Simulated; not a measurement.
# Structure optimisation: lutetium, fcc

Level of theory: DFT, r2SCAN, plane waves (500 eV) with PAW, scalar-relativistic. The PAW files were generated under PBE, with cores re-solved for the functional.

k-point mesh 11×11×11, Fermi-Dirac smearing 0.1 eV, no spin polarisation. Cell and atoms relax.

Starting structure:

```yaml
crystal:
  lattice:
    - [0.0, 2.4523337552, 2.4523337552]
    - [2.4523337552, 0.0, 2.4523337552]
    - [2.4523337552, 2.4523337552, 0.0]
  atoms:
    - { symbol: Lu, position: [0.0, 0.0, 0.0] }
hamiltonian:
  xc: r2scan
  pseudopotentials:
    kind: paw
    paw:
      Lu: "pseudopotentials/Lu.paw"
basis:
  ecutwfc: 500
  fft_grid_basis: typed
kpoints:
  mp_grid: { grid: [11, 11, 11], shift: [0, 0, 0] }
magnetization:
  spin_polarized: false
scf:
  occupations: { method: fermi_dirac, width: 0.1 }
relax:
  max_steps: 60
  f_tol: 0.01
  cell: {}
```

**Question.** The pressure at the start is -0.4 GPa. By how much does the volume change?

**Answer.** From 29.50 to 29.20 Å³ per atom, -1.0 %. The final cell has a = 4.888 Å.

**Question.** How much energy does the relaxation gain?

**Answer.** 0.5 meV per atom.

Timing: the r2SCAN relaxation behind this took 15 s on one thread of Intel Xeon Platinum 8259CL (Skylake/Cascade Lake). Command: `dft run input.yaml --threads 1 --pin off --max-ram 3584MiB --backend cpu --events-out ev --progress --plain --runs-dir out`. The host was shared, and the program was a development build.
